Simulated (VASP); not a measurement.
# SiGe3 (P-4m2) in VASP: notebook, part 2 of 2

VASP 6.6.1. The steps go on from the part before.

## Step 4: Single point, r2SCAN (hydrostatic strain +2.6%)

Input file POSCAR:

```
SiGe3
1.0
    4.0739192859      0.0000000000      0.0000000000
    0.0000000000      4.0739192859      0.0000000000
    0.0000000000      0.0000000000      5.7405163208
Si Ge
1 3
Direct
    0.0000000000      0.0000000000      0.0000000000
    0.0000000000      0.5000000000      0.2442925744
    0.5000000000      0.5000000000      0.5000000000
    0.5000000000      0.0000000000      0.7557074256
```

Input file INCAR.step1:

```
PREC     = Accurate       # precision mode
ENCUT    = 520            # plane-wave cutoff, eV
ISMEAR   = -1             # smearing method
SIGMA    = 0.02           # smearing width, eV
LREAL    = F              # projectors in reciprocal space
LASPH    = T              # aspherical terms in the spheres
NELM     = 100            # most SCF steps
NBANDS   = 31             # bands
GGA      = PE             # functional
ALGO     = Normal         # electronic algorithm
EDIFF    = 1E-4           # SCF threshold, eV
LWAVE    = T              # write WAVECAR
LCHARG   = F              # write CHGCAR
```

Input file INCAR.step2:

```
PREC     = Accurate       # precision mode
ENCUT    = 520            # plane-wave cutoff, eV
EDIFF    = 1E-6           # SCF threshold, eV
ISMEAR   = -1             # smearing method
SIGMA    = 0.02           # smearing width, eV
LREAL    = F              # projectors in reciprocal space
LASPH    = T              # aspherical terms in the spheres
NELM     = 100            # most SCF steps
ALGO     = Normal         # electronic algorithm
ISIF     = 2              # what is computed and relaxed
LWAVE    = F              # write WAVECAR
LCHARG   = F              # write CHGCAR
METAGGA  = R2SCAN         # meta-GGA
LMIXTAU  = T            
NBANDS   = 31             # bands
ISTART   = 1
```

Input file KPOINTS:

```
Automatic mesh
0
Gamma
  6 6 6
```

Potentials or basis: VASP PAW PBE potentials, release 64 (Si, Ge_d).

Command:

```
cat potpaw_PBE.64/Si/POTCAR potpaw_PBE.64/Ge_d/POTCAR > POTCAR
cp INCAR.step1 INCAR
mpirun -np 1 vasp_std > vasp.out
cp INCAR.step2 INCAR
mpirun -np 1 vasp_std > vasp.out
```

OUTCAR:

```text
PREC = Accurate
   ENCUT = 520
   EDIFF = 1E-6
   ISMEAR = -1
   LREAL = F
   LASPH = T
   NELM = 100
   ISIF = 2
   METAGGA = R2SCAN
   ISTART = 1

 ion  position               nearest neighbor table
   1  0.000  0.000  0.000-   2 2.47   4 2.47   2 2.47   4 2.47
   2  0.000  0.500  0.244-   1 2.47   1 2.47   3 2.51   3 2.51
   3  0.500  0.500  0.500-   2 2.51   4 2.51   4 2.51   2 2.51
   4  0.500  0.000  0.756-   1 2.47   1 2.47   3 2.51   3 2.51

  LATTYP: Found a simple tetragonal cell.
 ALAT       =     4.0739192859
 C/A-ratio  =     1.4090893604

  Lattice vectors:

 A1 = (   4.0739192859,   0.0000000000,   0.0000000000)
 A2 = (   0.0000000000,   4.0739192859,   0.0000000000)
 A3 = (   0.0000000000,   0.0000000000,   5.7405163208)

Analysis of symmetry for initial positions (statically):
=====================================================================
 Subroutine PRICEL returns:
 Original cell was already a primitive cell.

 Routine SETGRP: Setting up the symmetry group for a
 simple tetragonal supercell.

[... 169 lines left out ...]

 E-fermi :   4.4059     XC(G=0): -10.2121

 val. band max:        4.2523662566   @ k =   0.0000   0.0000   0.0000
 cond. band min:       4.5546740639   @ k =   0.5000   0.0000   0.5000
 fundamental gap:      0.3023078073
 Fermi energy:         4.4059251596

 k-point     1 :       0.0000    0.0000    0.0000
  band No.  band energies     occupation
      1     -21.0254      2.00000
      2     -21.0254      2.00000
      3     -20.9831      2.00000
      4     -20.9686      2.00000
      5     -20.9404      2.00000
      6     -20.8736      2.00000
[... 805 lines left out ...]
     30      12.0180      0.00000
     31      12.2975      0.00000

 [... further k-points ...]

------------------------ aborting loop because EDIFF is reached ----------------------------------------

  FORCE on cell =-STRESS in cart. coord.  units (eV):
  Direction    XX          YY          ZZ          XY          YZ          ZX
  --------------------------------------------------------------------------------------
  -------------------------------------------------------------------------------------
  Total       -3.0149171     -3.0149171     -2.9835420      0.0000000      0.0000000     -0.0000000
  in kB      -50.7002568    -50.7002568    -50.1726383      0.0000000      0.0000000     -0.0000000
  external PRESSURE =     -50.5243840 kB  Pullay stress =       0.0000000 kB

 VOLUME and BASIS-vectors are now :
 -----------------------------------------------------------------------------
  energy-cutoff  :      520.00
  volume of cell :       95.27
      direct lattice vectors                 reciprocal lattice vectors
     4.073919286  0.000000000  0.000000000     0.245463871  0.000000000  0.000000000
     0.000000000  4.073919286  0.000000000     0.000000000  0.245463871  0.000000000
     0.000000000  0.000000000  5.740516321     0.000000000  0.000000000  0.174200358

 POSITION                                       TOTAL-FORCE (eV/Angst)
 -----------------------------------------------------------------------------------
      0.00000      0.00000      0.00000        -0.000000      0.000000      0.000000
      0.00000      2.03696      1.40237        -0.000000     -0.000000     -0.007030
      2.03696      2.03696      2.87026        -0.000000     -0.000000      0.000000
      2.03696      0.00000      4.33815         0.000000      0.000000      0.007030
 -----------------------------------------------------------------------------------
    total drift:                                0.000000      0.000000      0.000000

  FREE ENERGIE OF THE ION-ELECTRON SYSTEM (eV)
  ---------------------------------------------------
  free  energy   TOTEN  =       -50.2108135775 eV

  energy  without entropy=      -50.2108098122  energy(sigma->0) =      -50.21081169
```

OUTCAR.step1:

```text
PREC = Accurate
   ENCUT = 520
   ISMEAR = -1
   LREAL = F
   LASPH = T
[... 1044 lines left out ...]
      0.00000      0.00000      0.00000         0.000000      0.000000      0.000000
      0.00000      2.03696      1.40237        -0.000000      0.000000     -0.057404
      2.03696      2.03696      2.87026        -0.000000     -0.000000      0.000000
      2.03696      0.00000      4.33815        -0.000000      0.000000      0.057404
 -----------------------------------------------------------------------------------
    total drift:                                0.000000      0.000000      0.000000

  FREE ENERGIE OF THE ION-ELECTRON SYSTEM (eV)
  ---------------------------------------------------
  free  energy   TOTEN  =       -18.8570277861 eV

  energy  without entropy=      -18.8565464042  energy(sigma->0) =      -18.85678710
```

Wall time 3.7 min (1 thread of Intel Xeon Platinum 8488C (Sapphire Rapids), shared host); peak memory 0.26 GiB.

What came out:

| Property | Result |
| --- | --- |
| Free energy | -50.2108 eV |
| Pressure | -5.1 GPa |
| Largest force | 0.007 eV/Å |
| Band gap on the k mesh | 0.30 eV, indirect (least direct gap 0.42 eV) |

Forces in eV/Å, atoms in the order of the input:
```
Si   0.000  0.000  0.000
Ge   0.000  0.000 -0.007
Ge   0.000  0.000  0.000
Ge   0.000  0.000  0.007
```

Caveat: the PAW data sets were made with another functional, which shifts forces and pressure a little. A k mesh can miss the band edges.

## Step 5: The runs side by side

| level | cell | gap on the mesh (eV) | pressure (GPa) | largest force (eV/Å) |
| --- | --- | --- | --- | --- |
| PBE | epitaxial_xy strain +4.7% | none | -1.5 | 0.05 |
| PBE | hydrostatic strain +2.6% | 0.06 | -2.5 | 0.06 |
| r2SCAN | hydrostatic strain +2.6% | 0.30 | -5.1 | 0.01 |

Alike in all rows: task single point; potentials or basis VASP PAW PBE potentials, release 64 (Si, Ge_d); no spin polarisation; k mesh 6 × 6 × 6; cutoff (eV) 520; smearing fermi-dirac 0.02 eV.

Caveats: the PAW data sets were made with another functional, which shifts forces and pressure a little (some runs).

Total energies depend on the potentials used, so only differences within one code and one set of settings carry meaning.
